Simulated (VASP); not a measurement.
# GaAs: relaxed cell and band gap, by functional

GaAs, F-43m (no. 216), 2 atoms in the cell.

| Functional | Volume (Å³/atom) | Change from the starting volume (fraction) | Gap, path and mesh (eV) | Time (s) |
|---|---|---|---|---|
| B1WC (libxc) | 22.31 | -0.012 | 1.44 | 2596 |
| RSHXLDA | 21.61 | -0.043 | 5.95 | 2950 |

## Input of the first row

INCAR.step1:
```
SYSTEM = GaAs
ALGO = Normal
EDIFF = 1E-5
ENCUT = 550
GGA = PE
GGA_COMPAT = .FALSE.
ISIF = 2
ISMEAR = 0
KPAR = 4
LASPH = .TRUE.
LCHARG = .FALSE.
LREAL = .FALSE.
LWAVE = .TRUE.
NELM = 150
PREC = Accurate
SIGMA = 0.02
```

INCAR.step2:
```
SYSTEM = GaAs
AEXX = 0.16
ALGO = Normal
EDIFF = 1E-7
EDIFFG = -0.005
ENCUT = 550
GGA = LIBXC
GGA_COMPAT = .FALSE.
IBRION = 2
ISIF = 3
ISMEAR = 0
ISTART = 1
KPAR = 4
LASPH = .TRUE.
LCHARG = .FALSE.
LHFCALC = .TRUE.
LIBXC1 = HYB_GGA_XC_B1WC
LREAL = .FALSE.
LWAVE = .FALSE.
NELM = 150
NSW = 60
PREC = Accurate
PRECFOCK = Normal
SIGMA = 0.02
```

INCAR.step3, as INCAR.step2 but for:
```
- ISTART = 1
- NSW = 60
+ NSW = 40
```

INCAR.step4, as INCAR.step3 but for:
```
- EDIFFG = -0.005
- IBRION = 2
- ISIF = 3
- NSW = 40
+ HFRCUT = -1
+ ISIF = 2
+ NBANDS = 16
```

KPOINTS:
```
k-points
0
Gamma
  6 6 6
```

KPOINTS_OPT:
```
path GXWKGLUWLK,UX
3
line-mode
reciprocal
 0.0000000000  0.0000000000  0.0000000000  G
 0.5000000000  0.0000000000  0.5000000000  X

 0.5000000000  0.0000000000  0.5000000000  X
 0.5000000000  0.2500000000  0.7500000000  W

 0.5000000000  0.2500000000  0.7500000000  W
 0.3750000000  0.3750000000  0.7500000000  K

 0.3750000000  0.3750000000  0.7500000000  K
 0.0000000000  0.0000000000  0.0000000000  G

 0.0000000000  0.0000000000  0.0000000000  G
 0.5000000000  0.5000000000  0.5000000000  L

 0.5000000000  0.5000000000  0.5000000000  L
 0.6250000000  0.2500000000  0.6250000000  U

 0.6250000000  0.2500000000  0.6250000000  U
 0.5000000000  0.2500000000  0.7500000000  W

 0.5000000000  0.2500000000  0.7500000000  W
 0.5000000000  0.5000000000  0.5000000000  L

 0.5000000000  0.5000000000  0.5000000000  L
 0.3750000000  0.3750000000  0.7500000000  K

 0.6250000000  0.2500000000  0.6250000000  U
 0.5000000000  0.0000000000  0.5000000000  X
```

POSCAR.step1:
```
GaAs
1.0
    0.0000000000      2.8268500000      2.8268500000
    2.8268500000      0.0000000000      2.8268500000
    2.8268500000      2.8268500000      0.0000000000
As Ga
1 1
Direct
    0.7500000000      0.7500000000      0.7500000000
    0.0000000000      0.0000000000      0.0000000000
```

Commands (each step's output is kept before the next begins):
```
cat potpaw_PBE.64/As/POTCAR potpaw_PBE.64/Ga_d/POTCAR > POTCAR
cp INCAR.step1 INCAR
cp POSCAR.step1 POSCAR
mpirun -np 4 vasp_std > vasp.out
cp INCAR.step2 INCAR
mpirun -np 4 vasp_std > vasp.out
cp CONTCAR POSCAR
rm WAVECAR CHG
cp INCAR.step3 INCAR
mpirun -np 4 vasp_std > vasp.out
cp CONTCAR POSCAR
rm WAVECAR CHG
cp INCAR.step4 INCAR
mpirun -np 4 vasp_std > vasp.out
```

Changes of the last row against the first:
```
(steps 2 and 3 and 4)
- GGA = LIBXC
- LIBXC1 = HYB_GGA_XC_B1WC
- AEXX = 0.16
+ GGA = CA
+ LRHFCALC = True
+ HFSCREEN = 0.75
+ ALDAC = 1.0
- cat potpaw_PBE.64/As/POTCAR potpaw_PBE.64/Ga_d/POTCAR > POTCAR
+ cat potpaw_LDA.64/As/POTCAR potpaw_LDA.64/Ga_d/POTCAR > POTCAR
```

VASP 6.6.1 took 2596 s on 4 cores (Intel Xeon Platinum 8559C (Emerald Rapids)), a shared host.
